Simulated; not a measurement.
# ZrAs (zincblende): equation of state

The task here is to estimate one member of a computed series from the others.

Program: an electronic-structure code. Level of theory: DFT r²SCAN, scalar-relativistic, plane waves, PAW. These are calculated values, not measurements.

1 further run of the same task is left out (it didn't finish).

### The starting structure

It takes space group F-43m (No. 216, cubic). Conventional cell: a = 6.037 Å, b = 6.037 Å, c = 6.037 Å, α = 90.00°, β = 90.00°, γ = 90.00°. Zr (site symmetry -43m) is surrounded by 4 As at 2.61 Å. As (site symmetry -43m) has 4 Zr at 2.61 Å as nearest neighbours.

As a file:

```xyz
2
Lattice="0.0000 3.0187 3.0187 3.0187 0.0000 3.0187 3.0187 3.0187 0.0000" Properties=species:S:1:pos:R:3 pbc="T T T"
Zr    0.0000    0.0000    0.0000
As    1.5093    1.5093    1.5093
```

This cell comes from an earlier session at r²SCAN: 27.508 Å³/atom at 0.00 GPa, on a 10×10×10 mesh.

Volume factors to run: 0.980, 1.020, 0.960, 1.040, 1.070.

The first run:

The input, input.yaml:

```yaml
crystal:
  lattice:
    - [0.0, 2.9984235077, 2.9984235077]
    - [2.9984235077, 0.0, 2.9984235077]
    - [2.9984235077, 2.9984235077, 0.0]
  atoms:
    - { symbol: Zr, position: [0.0, 0.0, 0.0] }
    - { symbol: As, position: [0.25, 0.25, 0.25] }
basis:
  ecutwfc: 500
  ecutrho_ratio: 4
kpoints:
  mp_grid: { grid: [10, 10, 10] }
hamiltonian:
  xc: r2scan
scf:
  occupations: { method: gaussian, width: 0.05 }
output:
  forces: true
  stress: true
  eigenvalues: true
```

Run with:

```
$ dft run input.yaml --threads 2 --pin off --max-ram 2662MiB --backend cpu --events-out ev --progress --plain --runs-dir out
```

Among the steps run: At 0.980 of the relaxed volume; Volume × 1.020; Scaling the volume by 0.960; Volume × 1.040; At 1.070 of the relaxed volume.

One of the session's tables, all rows but one given; the rest of the session is left out.

It belongs to the step «The fit». 

```
volume (Å³/atom)  energy (meV/atom)  pressure (GPa)
          26.407              11.82            3.56
          26.957               2.86            1.69
          27.508               0.00            0.00
          28.058               2.67           -1.53
          28.608                  ?               ?
          29.433              30.22           -4.75
```

Q: Estimate the row for volume (Å³/atom) = 28.608 from the others.

Worked estimate for «energy (meV/atom)». A straight line through the neighbours (28.058, 2.67) and (29.433, 30.22) gives 2.67 + (30.22 − 2.67) × (28.608 − 28.058) / (29.433 − 28.058) = 13.69; a parabola fitted to 3 rows on both sides gives 10.11.

The run gave: energy (meV/atom): 10.35; pressure (GPa): -2.92. In «energy (meV/atom)» the line misses by +3.34 and the parabola by -0.24.

Cost: 6 of the runs behind this (r2SCAN single point; inputs of 2 atoms) took 5.8 to 33 s of wall time each (median 6.8 s), on 2 threads of Arm Neoverse V2. The hosts were shared, and the program was a development build.
